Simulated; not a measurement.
Computed with an electronic-structure code, DFT PBE, scalar-relativistic, plane waves, PAW. Settings: cutoff 420 eV, Γ-centred meshes spaced at most about 0.3 Å⁻¹, and about 0.25 Å⁻¹ or finer for metals (2π included), Gaussian smearing. No spin polarisation.

Temperature and zero-point effects are left out.

**Question.** Which of these relaxed structures of InGa3Se2 is the lowest in energy?
A.

```
In Ga Se
1.0
    -2.81102    2.81102    5.34360
     2.81102   -2.81102    5.34360
     2.81102    2.81102   -5.34360
In Ga Se
1 3 2
Direct
  0.00000 0.00000 0.00000
  0.26368 0.26368 0.00000
  0.73632 0.73632 0.00000
  0.50000 0.50000 0.00000
  0.50000 0.00000 0.50000
  0.00000 0.50000 0.50000
```

B.

```
In Ga Se
1.0
     4.90527    0.00000    0.00000
    -2.45264    4.24809    0.00000
     0.00000    0.00000   10.20317
In Ga Se
1 3 2
Direct
  0.00000 0.00000 0.00000
  0.33333 0.66667 0.50000
  0.66667 0.33333 0.50000
  0.00000 0.00000 0.50000
  0.00000 0.00000 0.25954
  0.00000 0.00000 0.74046
```

C.

```
In Ga Se
1.0
     6.19862    0.00000    0.00000
    -3.09931    5.36816    0.00000
     0.00000    0.00000    4.43603
In Ga Se
1 3 2
Cartesian
  0.0000 0.0000 0.0000
  3.0993 0.0000 2.2180
  1.5497 2.6841 2.2180
  -1.5497 2.6841 2.2180
  0.0000 3.5788 0.0000
  3.0993 1.7894 0.0000
```

**Answer.** C. The next of these, A, lies 76 meV/atom higher. Forms: C P6/mmm; A I4/mmm; B P6/mmm. Counting Se atoms around Ga and In (those within 1.25 times the shortest such distance or 1.15 times the sum of covalent radii; the shortest distance is added where it is long for a bond; a slash parts the counts of unlike sites): C has In 6 from 3.6 Å, Ga 4; A has In 4, Ga 4/8 from 3.8 Å; B has In 2, Ga 2/6 from 3.7 Å. All come from invented guesses.

Cells relaxed within their symmetry can be saddle points. Some types were kept out of the candidates beforehand, so the set may lack a known form.
